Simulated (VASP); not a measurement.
GeH:

```
Ge H
1.0
     4.05000    0.00000    0.00000
    -2.02500    3.50740    0.00000
     0.00000    0.00000   10.60000
Ge H
4 4
Cartesian
  0.0000 2.3383 3.0200
  2.0250 1.1691 2.2800
  2.0250 1.1691 8.3200
  0.0000 0.0000 7.5800
  0.0000 2.3383 4.5800
  2.0250 1.1691 0.7200
  2.0250 1.1691 9.8800
  0.0000 0.0000 6.0200
```

Measurements of this composition are mostly on another form, of space group No. 186.

- Program: VASP 6.6.1
- Task: relaxation of cell and atoms
- Functional: PBE
- Dispersion: D3(BJ)
- Potentials or basis: VASP PAW PBE potentials, release 64 (Ge_d, H)
- Cutoff: 600 eV
- k mesh: 9 × 9 × 3
- Occupations: gaussian, width 0.05 eV
- Spin: no spin polarisation

At the start: pressure -0.1 GPa; volume 18.82 Å³/atom.

Problem. How do energy, volume and symmetry change on relaxing?

Solution. Over 54 steps the energy falls by 14.0 meV/atom and the volume is 18.64 Å³/atom (-1.0 %); space group P-3m1 (No. 164, to 0.05 Å).

Step by step:
```csv
step,energy change (eV),largest force (eV/Å),pressure (GPa),volume (Å³)
1,0.0000,0.2518,-0.13,150.57
3,-0.0191,0.2968,0.57,149.92
5,-0.0422,0.2862,0.50,150.73
7,-0.0501,0.3491,0.47,151.59
9,-0.0731,0.1322,0.49,154.07
11,-0.0772,0.1703,0.20,155.56
13,-0.0790,0.0995,-0.49,159.11
15,-0.0811,0.0451,-0.15,157.67
17,-0.0819,0.0949,-0.02,157.57
19,-0.0827,0.0696,0.05,157.42
21,-0.0847,0.0930,-0.06,157.71
23,-0.0852,0.1736,-0.16,157.95
25,-0.0858,0.1624,-0.19,157.97
27,-0.0880,0.1194,-0.32,158.06
29,-0.0884,0.1841,-0.86,158.42
31,-0.0912,0.0817,-0.56,158.02
33,-0.0991,0.1223,-0.19,155.93
35,-0.1005,0.1862,0.03,154.83
37,-0.1045,0.0290,0.14,153.71
39,-0.1058,0.0653,0.14,153.55
41,-0.1070,0.1015,0.00,153.61
43,-0.1075,0.0243,-0.10,153.62
45,-0.1079,0.0660,-0.01,153.12
47,-0.1086,0.0429,0.05,152.54
49,-0.1096,0.0306,0.09,151.56
51,-0.1105,0.0467,-0.13,151.14
53,-0.1113,0.0676,-0.14,149.83
54,-0.1119,0.0197,-0.09,149.08
```

Final structure:
```
Ge H
1.0
     4.05269    0.00000    0.00000
    -2.02634    3.50973    0.00000
     0.00000    0.00000   10.48130
Ge H
4 4
Cartesian
  0.0000 2.3398 3.3188
  2.0263 1.1699 2.5900
  2.0263 1.1699 7.8913
  2.0263 3.5097 7.1625
  0.0000 2.3398 4.8610
  2.0263 1.1699 1.0393
  2.0263 1.1699 9.4420
  2.0263 3.5097 5.6203
```

The PBE+D3(BJ) cell relaxation behind this (8 atoms in its input) took 85 min of wall time on one MPI rank of Intel Xeon 6975P-C (Granite Rapids). The command was `mpirun -np 1 vasp_std > vasp.out`. The host was shared with other jobs.
